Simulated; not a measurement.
# Two runs on CdO

The structure comes from a relaxation in the same program, started in the wurtzite type, and has space group P6_3mc. Whether it is a known phase or the ground state wasn't checked.

First run: DFT, PBE, PAW with the program's default frozen-core files, scalar-relativistic.

Command: `dft run input.yaml --threads 1 --pin off --max-ram 4096MiB --backend cpu --events-out ev --progress --plain --runs-dir out` The run took 57 s on 1 thread of AMD EPYC 7R43 64-Core Processor (Zen 3) (shared host), peak memory 0.51 GiB.

```yaml
crystal:
  lattice:
    - [3.6690705469, 0.0, 0.0]
    - [-1.8345352735, 3.1775083019, 0.0]
    - [0.0, 0.0, 5.7989230172]
  atoms:
    - { symbol: Cd, position: [0.3333333333, 0.6666666667, -0.0049386102] }
    - { symbol: Cd, position: [0.6666666667, 0.3333333333, 0.4950613898] }
    - { symbol: O, position: [0.3333333333, 0.6666666667, 0.3809386102] }
    - { symbol: O, position: [0.6666666667, 0.3333333333, 0.8809386102] }
kpoints:
  mp_grid: { grid: [12, 12, 7] }
  band_path:
    path:
      - [0.0, 0.0, 0.0]
      - [0.5, 0.0, 0.0]
      - [0.3333333333, 0.3333333333, 0.0]
      - [0.0, 0.0, 0.0]
      - [0.0, 0.0, 0.5]
      - [0.5, 0.0, 0.5]
      - [0.3333333333, 0.3333333333, 0.5]
      - [0.0, 0.0, 0.5]
      - [0.5, 0.0, 0.5]
    npoints: 14
scf:
  occupations: { method: fermi_dirac, width: 0.03 }
hamiltonian:
  xc: pbe
  pseudopotentials: { kind: paw }
output:
  forces: true
  stress: true
  eigenvalues: true
  efg: { contact_densities: true }
  populations: true
  bader: true
  dos: { projected: true, de: 0.2, e_range: [-14, 8] }
  write_density: true
  write_potential: true
  elf: true
  volumetric_format: npy
```

Result: converged; pressure 0.01 GPa; no gap on the k mesh; 6 SCF iterations.

The input is then changed:

```diff
@@ -28,4 +28,5 @@
   xc: pbe
   pseudopotentials: { kind: paw }
+  dispersion: d4
 output:
   forces: true
@@ -34,6 +35,4 @@
   efg: { contact_densities: true }
   populations: true
-  bader: true
-  dos: { projected: true, de: 0.2, e_range: [-14, 8] }
   write_density: true
   write_potential: true
```

What does the second run give?

It converged; pressure -2.35 GPa; no gap on the k mesh; 6 SCF iterations.
